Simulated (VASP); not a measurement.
The system is TaBr5.

```
Ta Br
1.0
     8.64537    0.00282    0.01102
    -4.32024    7.62058   -0.04716
     0.01187   -0.05179    9.20014
Ta Br
2 10
Cartesian
  -0.1605 5.0850 2.1203
  4.6345 2.5393 6.8602
  0.0468 4.9240 8.8900
  -0.0556 4.9678 5.1309
  2.1561 6.2780 2.1226
  -2.4572 6.2211 2.1560
  0.0435 2.4528 2.1639
  4.2743 2.6349 4.3979
  3.9219 2.6079 0.2670
  4.0879 4.9974 6.9184
  6.4850 1.3864 6.9393
  2.0654 1.3318 6.9366
```

The cell was built by a generator and needn't be a form met in nature.

| Property | Result |
| --- | --- |
| Program | VASP 6.6.1 |
| Task | relaxation of cell and atoms |
| Functional | PBE |
| Potentials or basis | VASP PAW PBE potentials, release 64 (Ta_pv, Br) |
| Cutoff | 520 eV |
| k mesh | 3 × 3 × 2 |
| Occupations | gaussian, width 0.05 eV |
| Spin | no spin polarisation |

At the start: pressure -2.2 GPa; volume 50.52 Å³/atom.

Q: Where does the relaxation end?

A: Over 43 steps the energy falls by 263.5 meV/atom and the volume is 47.07 Å³/atom (-6.8 %); space group P1 (No. 1, to 0.05 Å).

The path:
| step | energy change (eV) | largest force (eV/Å) | pressure (GPa) | volume (Å³) |
| --- | --- | --- | --- | --- |
| 1 | 0.0000 | 8.8919 | -2.22 | 606.22 |
| 3 | -2.0642 | 2.7817 | -0.89 | 569.77 |
| 5 | -2.7422 | 1.3969 | 0.63 | 545.37 |
| 7 | -2.9815 | 1.0484 | -0.10 | 551.16 |
| 9 | -3.0776 | 0.8618 | 0.08 | 550.54 |
| 11 | -3.1325 | 0.2715 | 0.00 | 552.56 |
| 13 | -3.1448 | 0.2558 | 0.08 | 553.10 |
| 15 | -3.1499 | 0.1331 | 0.02 | 554.85 |
| 17 | -3.1521 | 0.0717 | -0.01 | 556.74 |
| 19 | -3.1539 | 0.0750 | 0.01 | 557.85 |
| 21 | -3.1551 | 0.0806 | 0.04 | 559.56 |
| 23 | -3.1556 | 0.1636 | -0.02 | 565.31 |
| 25 | -3.1575 | 0.0742 | 0.00 | 563.59 |
| 27 | -3.1581 | 0.0684 | -0.03 | 564.35 |
| 29 | -3.1589 | 0.0742 | -0.02 | 564.95 |
| 31 | -3.1598 | 0.0673 | 0.04 | 565.00 |
| 33 | -3.1603 | 0.0468 | -0.02 | 565.61 |
| 35 | -3.1606 | 0.0472 | -0.04 | 565.62 |
| 37 | -3.1605 | 0.1068 | 0.02 | 564.82 |
| 39 | -3.1610 | 0.0571 | 0.00 | 565.00 |
| 41 | -3.1612 | 0.0380 | 0.01 | 564.71 |
| 43 | -3.1614 | 0.0246 | 0.01 | 564.80 |

Final structure:
```
Ta Br
1.0
     8.29331    0.10807    0.12232
    -4.04643    7.51861   -0.07504
     0.12721   -0.01515    8.99672
Ta Br
2 10
Direct
  0.31801 0.65799 0.24502
  0.66345 0.34278 0.75379
  0.32509 0.65835 0.96797
  0.31419 0.65700 0.52193
  0.64926 0.82646 0.24353
  0.13074 0.80937 0.24805
  0.16781 0.33617 0.24337
  0.68073 0.34592 0.47660
  0.64553 0.33992 0.03109
  0.81153 0.66464 0.75712
  0.84668 0.18776 0.75725
  0.33343 0.17319 0.74561
```

The PBE cell relaxation behind this (12 atoms in its input) needed 9.7 min on 4 MPI ranks of Intel Xeon 6975P-C (Granite Rapids). Command: `mpirun -np 4 vasp_std > vasp.out`. The host was shared with other jobs.
